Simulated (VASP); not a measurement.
Here is a VASP 6.6.1 calculation.

The input INCAR:

```
ALGO     = Normal         # electronic algorithm
DIPOL    = 0.5 0.5 0.500
EDIFF    = 1E-6           # SCF threshold, eV
EDIFFG   = -0.01          # ionic threshold
ENCUT    = 520            # plane-wave cutoff, eV
GGA      = PE             # functional
IBRION   = 2              # ionic algorithm
IDIPOL   = 3            
ISIF     = 2              # what is computed and relaxed
ISMEAR   = 1              # smearing method
KPAR     = 2            
LASPH    = True           # aspherical terms in the spheres
LCHARG   = False          # write CHGCAR
LDIPOL   = True         
LREAL    = False          # projectors in reciprocal space
LWAVE    = False          # write WAVECAR
NELM     = 120            # most SCF steps
NSW      = 90             # ionic steps
PREC     = Accurate       # precision mode
SIGMA    = 0.1            # smearing width, eV
```

File KPOINTS:

```
k-points
0
Gamma
  13 13 1
```

Contents of POSCAR:

```
VN
1.0
    2.8849957000      0.0000000000      0.0000000000
    0.0000000000      2.8849957000      0.0000000000
    0.0000000000      0.0000000000     20.1200000000
V N
4 4
Direct
    0.0000000000      0.0000000000      0.3479125200
    0.5000000000      0.5000000000      0.4493041700
    0.0000000000      0.0000000000      0.5506958300
    0.5000000000      0.5000000000      0.6520874800
    0.5000000000      0.5000000000      0.3479125200
    0.0000000000      0.0000000000      0.4493041700
    0.5000000000      0.5000000000      0.5506958300
    0.0000000000      0.0000000000      0.6520874800
```

Potentials or basis: VASP PAW PBE potentials, release 64 (V_sv, N).

Run with:

```console
$ cat potpaw_PBE.64/V_sv/POTCAR potpaw_PBE.64/N/POTCAR > POTCAR
$ mpirun -np 2 vasp_std > vasp.out
```

**Question.** What does it give for the energy gained by relaxing?

**Answer.** 85.6 meV/atom.

**Question.** Estimate the band gap on the k mesh.

**Answer.** None (metal or under the smearing width).

Step by step:
| step | energy change (eV) | largest force (eV/Å) | pressure (GPa) |
| --- | --- | --- | --- |
| 1 | 0.0000 | 2.3025 | -1.52 |
| 2 | -0.5294 | 0.8946 | -0.50 |
| 3 | -0.5294 | 0.8706 | -0.52 |
| 4 | -0.6260 | 0.4292 | -1.32 |
| 5 | -0.6581 | 0.3212 | -2.08 |
| 6 | -0.6729 | 0.2123 | -2.44 |
| 7 | -0.6744 | 0.2687 | -2.59 |
| 8 | -0.6809 | 0.1342 | -2.60 |
| 9 | -0.6809 | 0.1319 | -2.60 |
| 10 | -0.6837 | 0.0551 | -2.90 |
| 11 | -0.6843 | 0.0212 | -3.13 |
| 12 | -0.6843 | 0.0213 | -3.13 |
| 13 | -0.6844 | 0.0098 | -3.16 |

Caveat: the run has no spin polarisation. With open d or f shells a metallic result of PBE can be an artefact of self-interaction; +U or a hybrid may open a gap.

Time and hardware: the PBE relaxation behind this (8 atoms in its input) took 13 min (wall time) on 2 MPI ranks of Intel Xeon Platinum 8559C (Emerald Rapids). The host was shared with other jobs, which can slow a run.
